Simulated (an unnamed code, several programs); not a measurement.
In4Bi3N as one 8-atom ordering (P-43m) on the zincblende lattice, relaxed with r2SCAN in the unnamed code (plane waves, PAW): it is cubic, P-43m (No. 215); a = 6.308 Å in the conventional setting, 31.38 Å³ an atom. N has 4 In at 2.25 Å; In has 1 N at 2.25 Å and 3 Bi at 2.93 Å; Bi has 4 In at 2.93 Å. The cell was then scaled with its shape and fractional coordinates held, which makes it stiffer than a relaxed compression. No spin polarisation. The prototype was imposed, so other structures may be more stable.

```csv
V (Å³/atom),E (meV/atom)
29.499,18.41
30.440,4.30
31.382,0.00
33.264,14.82
```

(1) Pass a cubic E = c₀ + c₁u + c₂u² + c₃u³, with u = V − 31.146 Å³, through these points.

(2) Where is the minimum, and what bulk modulus follows?

(3) Predict the energy and the pressure at the withheld volume, 32.323 Å³.

## Answers

(1) c₀ = 0.24, c₁ = -2.144, c₂ = 4.901, c₃ = -0.3012 (meV and Å³).

(2) dE/du = 0 at u = +0.223, so V₀ = 31.37 Å³. B = V₀ d²E/dV² = 31.37 × (2c₂ + 6c₃u) = 31.37 × 9.399 = 295 meV/Å³, and 1 meV/Å³ is 0.16022 GPa: 47 GPa. A third-order Birch-Murnaghan fit to all five points gives 31.38 Å³ and 47 GPa.

(3) With u = +1.177: E ≈ 4.01 meV and P = −dE/dV ≈ -1.30 GPa. The run gives 3.93 meV and, from its stress, -1.29 GPa.

Timing: 5 of the runs behind this (r2SCAN single point; inputs of 8 atoms) took 12 to 13 s of wall time each (median 13 s), on 2 threads of Arm Neoverse V2. Launch command: `dft run input.yaml --threads 2 --pin off --max-ram 3686MiB --backend cpu --events-out ev --progress --plain --runs-dir out`. The hosts were shared, and the unnamed code was a development build.
